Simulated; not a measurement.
# How much does Fe in Mo(100), 2x2 scatter?

Aim: the resistance that Fe in Mo(100), 2x2 adds to the host.

Calculated with an electronic-structure code; plane-wave DFT, PBE, PAW files, collinear spin; ballistic transport by layer matching (Landauer), zero bias; PAW set soft_1, in the first sound run; inputs show where later runs differ.

## Step 1: The starting structure

The cell holds 72 atoms: 71 Mo and 1 Fe. Cell: a = 6.294 Å, b = 6.294 Å, c = 28.323 Å, α = 90.0°, β = 90.0°, γ = 90.0°. It derives from Mo. Regions: lead, 40 atoms (40 Mo); scattering region, 32 atoms (31 Mo and 1 Fe). The structure is stacked along c, and the current runs across the ab planes.

## Step 2: Transmission at ideal sites

The defect sits in one plane of the supercell, all atoms on ideal sites; the layers about the cell's end are the lead. The mesh across the current, 8×8, is finer than the density's, because channels open and close sharply across the zone. Energies from -0.1 to 0.1 eV in steps of 0.05 eV are too few for the program's thermal sum, so it prints no conductance; for a metal the transmission near the Fermi level serves, at a fraction of the cost.

Input file input.yaml:

```yaml
crystal:
  lattice:
    - [6.294, 0.0, 0.0]
    - [0.0, 6.294, 0.0]
    - [0.0, 0.0, 28.323]
  atoms:
    - { symbol: Mo, position: [0.0, 0.0, 0.0277777778] }
    - { symbol: Mo, position: [0.0, 0.5, 0.0277777778] }
    - { symbol: Mo, position: [0.5, 0.0, 0.0277777778] }
    - { symbol: Mo, position: [0.5, 0.5, 0.0277777778] }
    - { symbol: Mo, position: [0.25, 0.25, 0.0833333333] }
    - { symbol: Mo, position: [0.25, 0.75, 0.0833333333] }
    - { symbol: Mo, position: [0.75, 0.25, 0.0833333333] }
    - { symbol: Mo, position: [0.75, 0.75, 0.0833333333] }
    - { symbol: Mo, position: [0.0, 0.0, 0.1388888889] }
    - { symbol: Mo, position: [0.0, 0.5, 0.1388888889] }
    - { symbol: Mo, position: [0.5, 0.0, 0.1388888889] }
    - { symbol: Mo, position: [0.5, 0.5, 0.1388888889] }
    - { symbol: Mo, position: [0.25, 0.25, 0.1944444444] }
    - { symbol: Mo, position: [0.25, 0.75, 0.1944444444] }
    - { symbol: Mo, position: [0.75, 0.25, 0.1944444444] }
    - { symbol: Mo, position: [0.75, 0.75, 0.1944444444] }
    - { symbol: Mo, position: [0.0, 0.0, 0.25] }
    - { symbol: Mo, position: [0.0, 0.5, 0.25] }
    - { symbol: Mo, position: [0.5, 0.0, 0.25] }
    - { symbol: Mo, position: [0.5, 0.5, 0.25] }
    - { symbol: Mo, position: [0.25, 0.25, 0.3055555556] }
    - { symbol: Mo, position: [0.25, 0.75, 0.3055555556] }
    - { symbol: Mo, position: [0.75, 0.25, 0.3055555556] }
    - { symbol: Mo, position: [0.75, 0.75, 0.3055555556] }
    - { symbol: Mo, position: [0.0, 0.0, 0.3611111111] }
    - { symbol: Mo, position: [0.0, 0.5, 0.3611111111] }
    - { symbol: Mo, position: [0.5, 0.0, 0.3611111111] }
    - { symbol: Mo, position: [0.5, 0.5, 0.3611111111] }
    - { symbol: Mo, position: [0.25, 0.25, 0.4166666667] }
    - { symbol: Mo, position: [0.25, 0.75, 0.4166666667] }
    - { symbol: Mo, position: [0.75, 0.25, 0.4166666667] }
    - { symbol: Mo, position: [0.75, 0.75, 0.4166666667] }
    - { symbol: Mo, position: [0.0, 0.0, 0.4722222222] }
    - { symbol: Mo, position: [0.0, 0.5, 0.4722222222] }
    - { symbol: Mo, position: [0.5, 0.0, 0.4722222222] }
    - { symbol: Mo, position: [0.5, 0.5, 0.4722222222] }
    - { symbol: Fe, position: [0.25, 0.25, 0.5277777778], spin: 3.0 }
    - { symbol: Mo, position: [0.25, 0.75, 0.5277777778] }
    - { symbol: Mo, position: [0.75, 0.25, 0.5277777778] }
    - { symbol: Mo, position: [0.75, 0.75, 0.5277777778] }
    - { symbol: Mo, position: [0.0, 0.0, 0.5833333333] }
    - { symbol: Mo, position: [0.0, 0.5, 0.5833333333] }
    - { symbol: Mo, position: [0.5, 0.0, 0.5833333333] }
    - { symbol: Mo, position: [0.5, 0.5, 0.5833333333] }
    - { symbol: Mo, position: [0.25, 0.25, 0.6388888889] }
    - { symbol: Mo, position: [0.25, 0.75, 0.6388888889] }
    - { symbol: Mo, position: [0.75, 0.25, 0.6388888889] }
    - { symbol: Mo, position: [0.75, 0.75, 0.6388888889] }
    - { symbol: Mo, position: [0.0, 0.0, 0.6944444444] }
    - { symbol: Mo, position: [0.0, 0.5, 0.6944444444] }
    - { symbol: Mo, position: [0.5, 0.0, 0.6944444444] }
    - { symbol: Mo, position: [0.5, 0.5, 0.6944444444] }
    - { symbol: Mo, position: [0.25, 0.25, 0.75] }
    - { symbol: Mo, position: [0.25, 0.75, 0.75] }
    - { symbol: Mo, position: [0.75, 0.25, 0.75] }
    - { symbol: Mo, position: [0.75, 0.75, 0.75] }
    - { symbol: Mo, position: [0.0, 0.0, 0.8055555556] }
    - { symbol: Mo, position: [0.0, 0.5, 0.8055555556] }
    - { symbol: Mo, position: [0.5, 0.0, 0.8055555556] }
    - { symbol: Mo, position: [0.5, 0.5, 0.8055555556] }
    - { symbol: Mo, position: [0.25, 0.25, 0.8611111111] }
    - { symbol: Mo, position: [0.25, 0.75, 0.8611111111] }
    - { symbol: Mo, position: [0.75, 0.25, 0.8611111111] }
    - { symbol: Mo, position: [0.75, 0.75, 0.8611111111] }
    - { symbol: Mo, position: [0.0, 0.0, 0.9166666667] }
    - { symbol: Mo, position: [0.0, 0.5, 0.9166666667] }
    - { symbol: Mo, position: [0.5, 0.0, 0.9166666667] }
    - { symbol: Mo, position: [0.5, 0.5, 0.9166666667] }
    - { symbol: Mo, position: [0.25, 0.25, 0.9722222222] }
    - { symbol: Mo, position: [0.25, 0.75, 0.9722222222] }
    - { symbol: Mo, position: [0.75, 0.25, 0.9722222222] }
    - { symbol: Mo, position: [0.75, 0.75, 0.9722222222] }
magnetization:
  spin_polarized: true
kpoints:
  mp_grid: { grid: [4, 4, 1] }
hamiltonian:
  xc: pbe
  pseudopotentials: { kind: paw, paw: { folder: soft_1 } }
scf:
  occupations: { method: fermi_dirac, width: 0.1 }
output:
  transmission: { leads: [[0, 4]], kmesh: [8, 8], e_range: [-0.1, 0.1], de: 0.05 }
  write_potential: true
  write_density: true
  volumetric_format: npy
  elf: true
```

The run is started by

```
> dft run input.yaml --threads 4 --pin off --max-ram 15360MiB --backend cpu --events-out ev --progress --plain --runs-dir out
```

Numbers of over 12 decimals in the logs are rounded to 6 here.

Log:

```text
Engine: dft, aarch64-unknown-linux-gnu
Pseudopotentials: kind: paw
Pseudopotential: Mo, paw, valence charge 14, recommended cutoff 420 eV (normal), soft_1/Mo.paw
Pseudopotential: Fe, paw, valence charge 16, recommended cutoff 420 eV (normal), soft_1/Fe.paw
Functional definition: PBE
  parameter kappa = 0.804
  parameter beta = 0.066725
  exchange = pbe_x(kappa = kappa, mu = beta*pi^2/3)
  correlation = pbe_c(beta = beta)
Crystal: 72 atoms, lattice volume = 1122.000 Å³
Basis set: ecut = 420 eV, 21955 PW (Γ)
Bands: 608, of which v1, the nominal top of the filled ones, is band 505 counted from 1 (504 counted from 0)
Symmetry: 16 space group operations
Space group: P4/mmm (ITA 123), of the structure as read, at distance tolerance 1.0e-4 Å
Magnetic group: BNS 123.339 (UNI 999), of the structure as read, at distance tolerance 1.0e-4 Å
k-points: 6 of 16
Non-local potential: Mo, projectors of the file, l = 0: 3, l = 1: 2, l = 2: 2, l = 3: 1
Non-local potential: Fe, projectors of the file, l = 0: 3, l = 1: 2, l = 2: 3, l = 3: 1
PAW form: soft (Blöchl's): semilocal exchange-correlation on the pseudo side does not see the compensation charge
PAW one-centre angular grid: Mo, 590 points (default); XC on 64 Gauss nodes
PAW one-centre angular grid: Fe, 590 points (default); XC on 64 Gauss nodes
Initial density: superposition of atomic densities (chi_scale 0.1, normalization cell)
Starting moments: Σ|m| = 3 μB on 1 of 72 sites
Initial wavefunctions: pseudopotential atomic-orbital guess
Functional: x = pbe(κ = 0.804, μ = 0.219515), c = pbe(β = 0.066725)
SCF iter   1: F=—  HF=-356403.891970 eV  |F-HF|=—  |Δ(HF+E_count)|=         —  Δρ=5.32e-2 (↑5.31e-2 ↓5.32e-2)  dr2=1.27e2  dr2_m=2.68e-1  M=2.484 μB ∫|m|=3.074 μB  β_m=0.30  ethr=3.10e-3  ⟨swp⟩=4.7  Hψ=22701  notcnv=0
Mixer restart at iter 1: flushing history
preconditioner: auto → Kerker (q_TF=auto, 2.681 Å⁻¹)  [metal: Δε(μ)=0.006 eV  Ē_g=4.657 eV  σ=0.100 eV  W_gap=0.02  n_scr=372 (ndim 8)  ℏωp=23.1 eV  f_vac=0.000  D(μ)=44.47/eV (n_scr^D=372)]
spin=Collinear: Kerker preconditioning applied to the charge; magnetization (m = ρ↑ − ρ↓) channel mixes plain (no charge-response kernel on spin).
SCF iter   2: F=—  HF=-356381.447171 eV  |F-HF|=—  |Δ(HF+E_count)|=    2.24e1  Δρ=3.87e-2 (↑3.84e-2 ↓3.87e-2)  dr2=6.53e1  dr2_m=1.21e-1  M=2.511 μB ∫|m|=3.189 μB  β_m=0.65  ethr=3.10e-3  ⟨swp⟩=2.0  Hψ=11897  notcnv=0
SCF iter   3: F=—  HF=-356360.143463 eV  |F-HF|=—  |Δ(HF+E_count)|=    2.13e1  Δρ=7.06e-3 (↑7.06e-3 ↓5.57e-3)  dr2=8.36e-1  dr2_m=3.18e-2  M=2.272 μB ∫|m|=3.395 μB  β_m=0.78  ethr=3.10e-3  ⟨swp⟩=4.6  Hψ=17930  notcnv=0
SCF iter   4: F=—  HF=-356360.417150 eV  |F-HF|=—  |Δ(HF+E_count)|=   2.74e-1  Δρ=5.90e-3 (↑5.90e-3 ↓3.97e-3)  dr2=1.43e0  dr2_m=1.41e-2  M=2.424 μB ∫|m|=3.548 μB  β_m=0.78  ethr=8.27e-5  ⟨swp⟩=3.2  Hψ=15833  notcnv=0
SCF iter   5: F=—  HF=-356360.257012 eV  |F-HF|=—  |Δ(HF+E_count)|=   1.60e-1  Δρ=1.52e-3 (↑9.85e-4 ↓1.52e-3)  dr2=6.41e-2  dr2_m=1.21e-3  M=2.322 μB ∫|m|=3.559 μB  β_m=0.72  ethr=8.27e-5  ⟨swp⟩=3.0  Hψ=15057  notcnv=0
SCF iter   6: F=—  HF=-356360.268403 eV  |F-HF|=—  |Δ(HF+E_count)|=   1.14e-2  Δρ=5.62e-4 (↑3.76e-4 ↓5.62e-4)  dr2=1.24e-2  dr2_m=1.05e-3  M=2.335 μB ∫|m|=3.585 μB  β_m=0.84  ethr=6.35e-6  ⟨swp⟩=2.0  Hψ=14877  notcnv=0
SCF iter   7: F=—  HF=-356360.269075 eV  |F-HF|=—  |Δ(HF+E_count)|=   6.71e-4  Δρ=6.01e-4 (↑2.40e-4 ↓6.01e-4)  dr2=1.01e-2  dr2_m=4.97e-4  M=2.348 μB ∫|m|=3.619 μB  β_m=0.92  ethr=1.23e-6  ⟨swp⟩=2.0  Hψ=12956  notcnv=0
SCF iter   8: F=—  HF=-356360.269700 eV  |F-HF|=—  |Δ(HF+E_count)|=   6.26e-4  Δρ=2.88e-4 (↑2.88e-4 ↓2.55e-4)  dr2=7.28e-3  dr2_m=1.94e-5  M=2.350 μB ∫|m|=3.641 μB  β_m=0.73  ethr=9.97e-7  ⟨swp⟩=2.2  Hψ=13584  notcnv=0
SCF iter   9: F=—  HF=-356360.269147 eV  |F-HF|=—  |Δ(HF+E_count)|=   5.53e-4  Δρ=7.35e-5 (↑7.35e-5 ↓5.79e-5)  dr2=3.37e-4  dr2_m=4.04e-6  M=2.354 μB ∫|m|=3.652 μB  β_m=0.77  ethr=7.21e-7  ⟨swp⟩=2.0  Hψ=9239  notcnv=0
SCF iter  10: F=—  HF=-356360.269212 eV  |F-HF|=—  |Δ(HF+E_count)|=   6.44e-5  Δρ=6.76e-5 (↑5.85e-5 ↓6.76e-5)  dr2=2.06e-4  dr2_m=1.08e-6  M=2.353 μB ∫|m|=3.655 μB  β_m=0.74  ethr=3.34e-8  ⟨swp⟩=2.0  Hψ=13374  notcnv=0
SCF iter  11: F=—  HF=-356360.269227 eV  |F-HF|=—  |Δ(HF+E_count)|=   1.57e-5  Δρ=3.34e-5 (↑2.27e-5 ↓3.34e-5)  dr2=7.27e-5  dr2_m=4.17e-7  M=2.352 μB ∫|m|=3.657 μB  β_m=0.62  ethr=2.04e-8  ⟨swp⟩=2.0  Hψ=13542  notcnv=0
SCF iter  12: F=—  HF=-356360.269222 eV  |F-HF|=—  |Δ(HF+E_count)|=   5.31e-6  Δρ=9.30e-6 (↑9.30e-6 ↓4.45e-6)  dr2=1.65e-6  dr2_m=2.82e-7  M=2.352 μB ∫|m|=3.658 μB  β_m=0.66  ethr=7.20e-9  ⟨swp⟩=2.0  Hψ=9290  notcnv=0
SCF iter  13: F=—  HF=-356360.269222 eV  |F-HF|=—  |Δ(HF+E_count)|=   2.47e-7  Δρ=5.37e-6 (↑3.59e-6 ↓5.37e-6)  dr2=5.82e-7  dr2_m=1.21e-7  M=2.352 μB ∫|m|=3.661 μB  β_m=0.70  ethr=1.63e-10  ⟨swp⟩=2.0  Hψ=13420  notcnv=0
SCF iter  14: F=—  HF=-356360.269222 eV  |F-HF|=—  |Δ(HF+E_count)|=   1.01e-7  Δρ=3.57e-6 (↑3.57e-6 ↓2.48e-6)  dr2=1.94e-7  dr2_m=6.87e-8  M=2.352 μB ∫|m|=3.662 μB  β_m=0.78  ethr=5.76e-11  ⟨swp⟩=2.0  Hψ=13474  notcnv=0
SCF iter  15: F=—  HF=-356360.269222 eV  |F-HF|=—  |Δ(HF+E_count)|=   7.10e-8  Δρ=2.08e-6 (↑2.08e-6 ↓1.67e-6)  dr2=1.14e-7  dr2_m=2.55e-8  M=2.352 μB ∫|m|=3.664 μB  β_m=0.78  ethr=1.92e-11  ⟨swp⟩=2.0  Hψ=13546  notcnv=0
SCF iter  16: F=-356360.269222 eV  HF=-356360.269222 eV  |F-HF|=5.09e-8  |Δ(HF+E_count)|=   2.72e-8  Δρ=1.40e-6 (↑9.48e-7 ↓1.40e-6)  dr2=5.95e-8  dr2_m=6.64e-9  M=2.352 μB ∫|m|=3.665 μB  ethr=9.90e-12  ⟨swp⟩=4.0  Hψ=22364  notcnv=0
SCF 1 converged in 16 iterations: F = -356360.269222 eV  dr2 = 5.95e-8
  greatest PAW one-centre occupation: 1.001 electrons in one spin orbital (limit 2), on the Fe atom at site 36 (counted from 0), in its partial waves of l = 1
transmission: 168 of 1680 steps passed
transmission: 336 of 1680 steps passed
[...]
transmission: 1680 of 1680 steps passed
SCF converged after 16 iterations
Magnetization: 2.3518 μB (506.1759 up, 503.8241 down)
Absolute magnetization: 3.7035 μB (∫|ρ↑−ρ↓|, with the PAW one-centre terms)
Spin contamination: 1.1727 ħ² per cell (⟨S²⟩ above its minimum at these occupations)
Per-site moments (μB) at R_I (Å): [(-0.00819269, 1.124220), (-0.00819269, 1.124220), (-0.00819269, 1.124220), (-0.00819269, 1.124220), (0.0032262, 1.124220), (0.00362718, 1.124220), (0.00362718, 1.124220), (0.00209784, 1.124220), (-0.0083177, 1.124220), (-0.0083177, 1.124220), (-0.0083177, 1.124220), (-0.0083177, 1.124220), (0.00487288, 1.124220), (0.00377078, 1.124220), (0.00377078, 1.124220), (0.00491836, 1.124220) [...]
Free energy (F): -356360.269222 eV
Harris-Foulkes:  -356360.269222 eV  (|F-HF|=5.09e-8)
Internal energy: -356358.611203 eV  (E = F + TS)
E sigma→0 (E₀):  -356359.440213 eV
Entropy (-TS):   -1.658019 eV (-23.028 meV/atom)
Fermi energy:    20.988673 eV
--- Per-component energies (eV) ---
  E_band       = -4137.353292
  E_kinetic    = 30320.246182
  E_local      = -57098.625048  (includes V_loc(G=0)·N_el)
  E_nonlocal   = 10800.306126
  E_hartree    = 19632.524781
  E_xc         = -12635.453452
  E_vxc        = -15758.390389  (∫ρ·V_xc dr)
  E_paw        = -229418.948493  (= ΣΔE_a)
  E_vpaw       = -11665.928752  (= ΣTr[D̂ρ^β])
  E_aug_tail   = 0.002351  (compensation charges beyond the density's cutoff)
  E_ewald      = -117958.663651
  E_smearing   = -1.658019  (= −TS)
  E_closure    = 0.000000  (closes the sum)
  Σ components = -356360.269222   (vs F -356360.269222, Δ=0.00e0)
--- Band table (eV; the first three rows and the last of 12) ---
  k-point 0 ↑: bands = [... 501 lower, 20.8178, 20.8178, 20.8280, 20.8448, 20.8448, 20.8611, 20.8653, 20.9344, ... 99 higher]
  k-point 1 ↑: bands = [... 501 lower, 20.9053, 20.9362, 20.9412, 20.9560, 20.9694, 21.0048, 21.0222, 21.0417, ... 99 higher]
  k-point 2 ↑: bands = [... 501 lower, 20.7911, 20.8243, 20.8953, 20.9102, 20.9237, 20.9798, 21.1330, 21.1648, ... 99 higher]
  k-point 5 ↓: bands = [... 501 lower, 20.2713, 20.2875, 20.2875, 21.3144, 21.3459, 21.3616, 21.3616, 21.9482, ... 99 higher]
--- Transmission ---
  basis      : 349 plane waves across, 56 finite elements along
  points     : 15, standing for a mesh of 8 x 8
  energies   : 5 from -0.100000 to 0.100000 eV about the Fermi level, 0.050000 eV apart; the leads are filled to 0.000000 eV, and channels, transmission and decay are at 0.000000 eV
  crystal 0  : Mo4, at the sites [0, 4], period 1.5735 Å, over 26.75 Å; its Hamiltonian steps by up to 6.1 meV
    offset         : up to 0.0000 Å between an atom of the period and one for which it stands
    channels       : 6.593750e0 up, 6.593750e0 down
    conductance    : none, the energies end too early or step too widely for 300 K: set another output.transmission.e_range or a lower de, or, where they end at an eighth of basis.ecutwfc, a higher one
    slowest decay  : 0.0399 /Å at (0.5000, 0.3750)
  junction   : crystal 0 to crystal 0, 0.88 to 27.63 Å
    transmission   : 4.683763e0 up, 6.410528e0 down
    conductance    : none, the energies end too early or step too widely for 300 K: set another output.transmission.e_range or a lower de, or, where they end at an eighth of basis.ecutwfc, a higher one
```

Elapsed: 22 min, on 4 threads of Arm Neoverse V1, shared host; peak memory 9 GiB; 84 min of CPU time.

In the SCF lines HF is the Harris–Foulkes energy and dr2 the Hartree energy of the density residual, in eV; the loop may stop once dr2 is under the threshold and the program's other checks hold. Hψ counts applications of the Hamiltonian.

This step gave:

- free energy: -356360.2692 eV
- energy at zero smearing: -356359.4402 eV
- Fermi energy: 20.99 eV
- magnetization: 2.352 μB
- absolute magnetization: 3.703 μB
- cell area: 39.61 Å²
- transmission, spin up: 4.684
- transmission, spin down: 6.411
- open channels, spin up: 6.594
- open channels, spin down: 6.594
- step of the lead's potential: 6.1 meV

Per spin. The transmission, zone mean by energy, zero at the Fermi level:

| energy (eV) | T up | T down |
| --- | --- | --- |
| -0.1000 | 4.60 | 6.42 |
| -0.0500 | 4.68 | 6.34 |
| 0.0000 | 4.68 | 6.41 |
| 0.0500 | 4.58 | 6.38 |
| 0.1000 | 4.57 | 6.64 |

Per spin. Table of open channels, zone mean, lead up = lead down by energy, zero at the Fermi level:

| energy (eV) | open channels, zone mean, lead up = lead down |
| --- | --- |
| -0.1000 | 6.78 |
| -0.0500 | 6.66 |
| 0.0000 | 6.59 |
| 0.0500 | 6.53 |
| 0.1000 | 6.84 |

Transmission over k1 and k2. At 0.0000 eV from the Fermi level, spin up.

Ten even steps from '_' (0.0) to '@' (11.5):
```
____..::==::..__
__..--##@@##--..
::::##@@@@@@##::
::==@@@@@@@@@@==
::::##@@@@@@##::
__..--##@@##--..
____..::==::..__
______::::::____
```
Columns: k1 (b1) from -0.5 to 0.375; rows upwards: k2 (b2) from -0.5 to 0.375.

Open channels over k1 and k2. At 0.0000 eV from the Fermi level, spin up.

Values, 8 rows by 8 columns:
```
 0.0  1.0  2.0  5.0  7.0  5.0  2.0  1.0
 2.0  2.0  5.0 12.0 15.0 12.0  5.0  2.0
 4.0  5.0 12.0 14.0 14.0 14.0 12.0  5.0
 4.0  7.0 15.0 14.0 14.0 14.0 15.0  7.0
 4.0  5.0 12.0 14.0 14.0 14.0 12.0  5.0
 2.0  2.0  5.0 12.0 15.0 12.0  5.0  2.0
 0.0  1.0  2.0  5.0  7.0  5.0  2.0  1.0
 0.0  0.0  2.0  4.0  4.0  4.0  2.0  0.0
```
Columns: k1 (b1) from -0.5 to 0.375; rows upwards: k2 (b2) from -0.5 to 0.375.

Transmission over k1 and k2. At 0.0000 eV from the Fermi level, spin down.

Ten even steps from '0' (0.0) to '9' (14.1):
```
00134310
11389831
23899983
24999994
23899983
11389831
00134310
00122210
```
Columns: k1 (b1) from -0.5 to 0.375; rows upwards: k2 (b2) from -0.5 to 0.375.

Open channels over k1 and k2. At 0.0000 eV from the Fermi level, spin down.

Ten even steps from '_' (0.0) to '@' (15.0):
```
____..--==--..__
....--%%@@%%--..
::--%%@@@@@@%%--
::==@@@@@@@@@@==
::--%%@@@@@@%%--
....--%%@@%%--..
____..--==--..__
____..::::::..__
```
Columns: k1 (b1) from -0.5 to 0.375; rows upwards: k2 (b2) from -0.5 to 0.375.

Spin density in the ca plane at fractional y = 0.250, with atoms of Mo and Fe within 0.2 Å of it.

Values in e/Å³, 9 rows by 16 columns, each cell a mean:
```
0.0 0.0 0.0 0.0 0.0 0.0 0.0 0.0 0.0 0.0 0.0 0.0 0.0 0.0 0.0 0.0
0.0 0.0 0.0 0.0 0.0 0.0 0.0 0.0 0.0 0.0 0.0 0.0 0.0 0.0 0.0 0.0
0.0 0.0 0.0 0.0 0.0 0.0 0.0 0.0 0.0 0.0 0.0 0.0 0.0 0.0 0.0 0.0
0.0 0.0 0.0 0.0 0.0 0.0 0.0 0.0 0.0 0.0 0.0 0.0 0.0 0.0 0.0 0.0
0.0 0.0 0.0 0.0 0.0 0.0 0.0 0.0 0.0 0.0 0.0 0.0 0.0 0.0 0.0 0.0
0.0 0.0 0.0 0.0 0.0 0.0 0.0 0.0 0.2 0.2 0.0 0.0 0.0 0.0 0.0 0.0
0.0 0.0 0.0 0.0 0.0 0.0 0.0 0.0 1.6 1.5 0.0 0.0 0.0 0.0 0.0 0.0
0.0 0.0 0.0 0.0 0.0 0.0 0.0 0.0 0.4 0.4 0.0 0.0 0.0 0.0 0.0 0.0
0.0 0.0 0.0 0.0 0.0 0.0 0.0 0.0 0.0 0.0 0.0 0.0 0.0 0.0 0.0 0.0
```
Columns run along c (16.0 Å, from fractional 0.22 to 0.78 of the cell), rows up along a (6.3 Å). Atoms in or near the plane, at fractional coordinates: Mo at (0.31, 0.25), Mo at (0.31, 0.75), Mo at (0.42, 0.25), Mo at (0.42, 0.75), Fe at (0.53, 0.25), Mo at (0.53, 0.75), Mo at (0.64, 0.25), Mo at (0.64, 0.75), Mo at (0.75, 0.25), Mo at (0.75, 0.75).

ELF of down spins in the ca plane at fractional y = 0.250, with atoms of Mo and Fe within 0.2 Å of it. It is the smooth field of the valence electrons, not physical close to the nuclei.

Ten even steps from '0' (0.12) to '9' (0.90), each cell a mean:
```
24334321134334211233333211343343112333332113
12443112113442122123432121124421221234321221
51231366631331466512322666413314665224225664
61120474641211665721213756512216657302137566
61120475641211665721213756512216657303137566
51231266631331466512422666313314665224225664
12443112113442122123432111134421221234321221
24334321234334311243333211343343112333332113
34334432344334322343334433443344323433343224
13443210123443100134443100344432001234421001
31342245422431344313431000024322443224313442
61231376741321676621310475103215767313126676
62120464650211654720310598102106546302036456
61231376741321676621310475103215766313126675
31342244422431344313431000024322443224313442
13443210123443100134443101344432001234431001
44334432344334422343334433443344323433343224
```
Columns run along c (16.0 Å, from fractional 0.22 to 0.78 of the cell), rows up along a (6.3 Å). Atoms in or near the plane, at fractional coordinates: Mo at (0.31, 0.25), Mo at (0.31, 0.75), Mo at (0.42, 0.25), Mo at (0.42, 0.75), Fe at (0.53, 0.25), Mo at (0.53, 0.75), Mo at (0.64, 0.25), Mo at (0.64, 0.75), Mo at (0.75, 0.25), Mo at (0.75, 0.75).

ELF in the ca plane at fractional y = 0.250, with atoms of Mo and Fe within 0.2 Å of it. It is the smooth field of the valence electrons, not physical close to the nuclei.

Ten even steps from '0' (0.16) to '9' (0.88), each cell a mean:
```
23333310133333210233333100233332101333332012
12342111112432111113431111124421111134311111
41231266631321466512312666313314665213115664
61120474640211655720203746501106657302027566
61120474640211665720203746501105657302027566
41231266631321466512312566313313665213115664
12343111112432111113431111124321111134311111
23333310133333210233333100233332101333332012
34323422243234322343233322332344223432343223
12333200013333100123332000233331000233320001
21342144411331244312320010013312443124213442
61120376740211576610210365102105766203126675
61020463640111654720200597102106546302026456
61120376740221576610210365102105766203126675
21342134311331244312320010013312443124213442
12333200013333100123332100233331000233321001
34323432243234322343233322332344223432343223
```
Columns run along c (16.0 Å, from fractional 0.22 to 0.78 of the cell), rows up along a (6.3 Å). Atoms in or near the plane, at fractional coordinates: Mo at (0.31, 0.25), Mo at (0.31, 0.75), Mo at (0.42, 0.25), Mo at (0.42, 0.75), Fe at (0.53, 0.25), Mo at (0.53, 0.75), Mo at (0.64, 0.25), Mo at (0.64, 0.75), Mo at (0.75, 0.25), Mo at (0.75, 0.75).

Nearest the Fermi level spin up passes 4.68 of 6.59 channels of the lower lead and spin down 6.41 of 6.59.

(Part 1 of 3 ends here.)

[Logs are printed without paths, hosts, clocks, repeated set-up lines and the standing remarks that a program may print on its own settings, such as how far it seeks lower states.]

[Hosts, paths, dates, database ids (printed as entryN), source tags and the programs' standing remarks are cut or masked in the printed files.]
